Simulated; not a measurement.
Theory: DFT PBE, scalar-relativistic, plane waves, PAW, and for the lanthanide a 4f-in-core norm-conserving potential. Settings: cutoff 690 eV, Γ-centred meshes spaced at most about 0.3 Å⁻¹, and about 0.25 Å⁻¹ or finer for metals (2π included), Gaussian smearing. No spin polarisation.

Each guess is relaxed in cell and atoms at zero pressure, on a coarse mesh first where it starts far from rest and then on a converged one. The steps can't lower the symmetry of the start, but it can rise. Energies are static (0 K, no zero-point motion).

Two unrelaxed guesses for TbO:

A.

```yaml
crystal:
  lattice:
    - [3.10806, 0.00000, 0.00000]
    - [0.00000, 3.10806, 0.00000]
    - [0.00000, 0.00000, 3.84052]
  atoms:
    - { symbol: Tb, position: [0.50000, 0.50000, 0.50000] }
    - { symbol: O, position: [0.00000, 0.00000, 0.00000] }
```

B.

```yaml
crystal:
  lattice:
    - [0.00000, 2.50603, 2.50603]
    - [2.50603, 0.00000, 2.50603]
    - [2.50603, 2.50603, 0.00000]
  atoms:
    - { symbol: Tb, position: [0.00000, 0.00000, 0.00000] }
    - { symbol: O, position: [0.50000, 0.50000, 0.50000] }
```

Task: Where do they end, and which end is lower?

Result: B ends lower, by 0.61 eV/atom. A: P4/mmm at 18.5 Å³/atom → Pm-3m (caesium chloride type) at 13.2 Å³/atom; B: Fm-3m at 15.7 Å³/atom → Fm-3m (rock salt type) at 14.2 Å³/atom. Counting O atoms around Tb (those within 1.25 times the shortest such distance or 1.15 times the sum of covalent radii, 1.27 where that leaves under three), the end of A has Tb 8 and the end of B has Tb 6. End of A. Conventional cell: a = 2.977 Å. Tb has 8 O at 2.58 Å and 6 Tb at 2.98 Å; O is surrounded by 8 Tb at 2.58 Å and 6 O at 2.98 Å. End of B. Conventional cell: a = 4.844 Å. Tb has 6 O at 2.42 Å; O is surrounded by 6 Tb at 2.42 Å.

Ends held by symmetry can be saddle points. In Fm-3m, Pm-3m an odd number of valence electrons (the lanthanide is held trivalent, its 4f shell in the core) allows no gap without spin; another valence of the lanthanide, a larger cell or a magnetic state could open one.

The lanthanide is trivalent by construction, without f bands, f moments or other valences.
